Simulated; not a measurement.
Input

```yaml
crystal:
  lattice:
    - [4.677187563, 0.0, 0.0]
    - [-2.3385937815, 4.0505632478, 0.0]
    - [0.0, 0.0, 2.8024040806]
  atoms:
    - { symbol: Ag, position: [0.0, 1.0, 0.0] }
    - { symbol: Ag, position: [0.3333333333, 0.6666666667, 0.5] }
    - { symbol: Ag, position: [0.6666666667, 0.3333333333, 0.5] }
hamiltonian:
  xc: pbesol
  pseudopotentials:
    kind: paw
    paw:
      Ag: "pseudopotentials/Ag.paw"
basis:
  ecutwfc: 420
  fft_grid_basis: typed
kpoints:
  mp_grid: { grid: [9, 9, 13], shift: [0, 0, 0] }
magnetization:
  spin_polarized: false
scf:
  occupations: { method: fermi_dirac, width: 0.1 }
  lower_state_search: "off"
output:
  stress: true
```

Terminal output

```
Warning: the record states the generating functional pbe (its physics header spells it `PBE`), which answers neither for hamiltonian.xc's functional nor for the pbesol family's — results may be inconsistent (PPs are generated against a specific XC)
Engine: dft, x86_64-unknown-linux-gnu
Pseudopotentials: kind: paw
Pseudopotential: Ag, paw, valence charge 19, recommended cutoff 420 eV (normal) 
Functional definition: PBEsol
  exchange = pbesol_x
  correlation = pbesol_c
Crystal: 3 atoms, lattice volume = 53.092 Å³
Basis set: ecut = 420 eV, 1047 PW (Γ)
Bands: 33, of which v1, the nominal top of the filled ones, is band 29 counted from 1 (28 counted from 0)
Symmetry: 24 space group operations
Space group: P6/mmm (ITA 191), of the structure as read, at distance tolerance 3.8e-5 Å
k-points: 84 of 1053
Non-local potential: Ag, projectors of the file, l = 0: 3, l = 1: 2, l = 2: 2, l = 3: 1
PAW form: soft (Blöchl's): semilocal exchange-correlation on the pseudo side does not see the compensation charge
PAW frozen core: Ag, regenerated for the run's functional, and the local potential with it (the file was generated under x = pbe(κ = 0.804, μ = 0.2195149727645171), c = pbe(β = 0.06672455060314922))
PAW one-centre angular grid: Ag, 590 points (default); XC on 64 Gauss nodes
Initial density: superposition of atomic densities (neutral atoms: chi_scale 0, normalization atom), corrected by the library's trained network
Initial wavefunctions: pseudopotential atomic-orbital guess
Functional: x = pbesol(κ = 0.804, μ = 0.12345679012345678), c = pbesol(β = 0.046)
SCF iter   1: F=—  HF=-22566.514557 eV  |F-HF|=—  |Δ(HF+E_count)|=         —  Δρ=1.00e-2  dr2=4.97e-2  ethr=1.77e-3  ⟨swp⟩=4.8  Hψ=8935  notcnv=0
SCF iter   2: F=—  HF=-22566.501960 eV  |F-HF|=—  |Δ(HF+E_count)|=   1.26e-2  Δρ=2.64e-3  dr2=3.39e-3  ethr=8.72e-5  ⟨swp⟩=2.5  Hψ=5150  notcnv=0
SCF iter   3: F=—  HF=-22566.501075 eV  |F-HF|=—  |Δ(HF+E_count)|=   8.85e-4  Δρ=1.08e-3  dr2=3.42e-4  ethr=5.95e-6  ⟨swp⟩=2.2  Hψ=3708  notcnv=0  defer=1
SCF iter   4: F=—  HF=-22566.501035 eV  |F-HF|=—  |Δ(HF+E_count)|=   4.01e-5  Δρ=1.58e-4  dr2=7.59e-6  ethr=5.99e-7  ⟨swp⟩=2.8  Hψ=5373  notcnv=0  defer=1
SCF iter   5: F=—  HF=-22566.501036 eV  |F-HF|=—  |Δ(HF+E_count)|=   1.21e-6  Δρ=4.26e-5  dr2=1.24e-6  ethr=1.33e-8  ⟨swp⟩=2.4  Hψ=5163  notcnv=0  defer=1
SCF iter   6: F=—  HF=-22566.501036 eV  |F-HF|=—  |Δ(HF+E_count)|=   1.50e-7  Δρ=1.95e-5  dr2=1.58e-7  ethr=2.18e-9  ⟨swp⟩=2.0  Hψ=3934  notcnv=0  defer=1
SCF iter   7: F=-22566.501036 eV  HF=-22566.501036 eV  |F-HF|=2.19e-9  |Δ(HF+E_count)|=   2.68e-8  Δρ=3.41e-6  dr2=5.92e-9  ethr=1.75e-10  ⟨swp⟩=4.0  Hψ=8701  notcnv=0
SCF 1 converged in 7 iterations: F = -22566.501036 eV  dr2 = 5.92e-9
SCF converged after 7 iterations
Free energy (F): -22566.501036 eV
Harris-Foulkes:  -22566.501036 eV  (|F-HF|=2.19e-9)
Internal energy: -22566.472745 eV  (E = F + TS)
E sigma→0 (E₀):  -22566.486891 eV
Entropy (-TS):   -0.028291 eV (-9.430 meV/atom)
Fermi energy:    16.333047 eV
--- Per-component energies (eV) ---
  E_band       = -751.790156
  E_kinetic    = 1580.770963
  E_local      = -6782.161993  (includes V_loc(G=0)·N_el)
  E_nonlocal   = 248.090599
  E_hartree    = 3068.786887
  E_xc         = -550.107019
  E_vxc        = -701.832648  (∫ρ·V_xc dr)
  E_paw        = -11504.018248  (= ΣΔE_a)
  E_vpaw       = -1234.226539  (= ΣTr[D̂ρ^β])
  E_aug_tail   = 0.000850  (compensation charges beyond the density's cutoff)
  E_ewald      = -8628.803002
  E_core_change = 0.968217  (= ΣΔE_core)
  E_smearing   = -0.028291  (= −TS)
  E_closure    = -0.000000  (closes the sum)
  Σ components = -22566.501036   (vs F -22566.501036, Δ=0.00e0)
--- Stress (GPa, compression-positive) ---
       -3.847361       0.000000       0.000000
        0.000000      -3.847361       0.000000
        0.000000       0.000000      -4.121310
  P = ⅓ Tr σ = -3.9387 GPa (-39.387 kbar)
```

Command:

```sh
dft run input.yaml --threads 2 --pin off --max-ram 5120MiB --backend cpu --events-out ev --progress --plain --runs-dir out
```

On 2 threads of Intel(R) Xeon(R) Platinum 8375C CPU @ 2.90GHz (Ice Lake) (shared host) this took about 2.5 s of wall time and 4.7 s of CPU time.
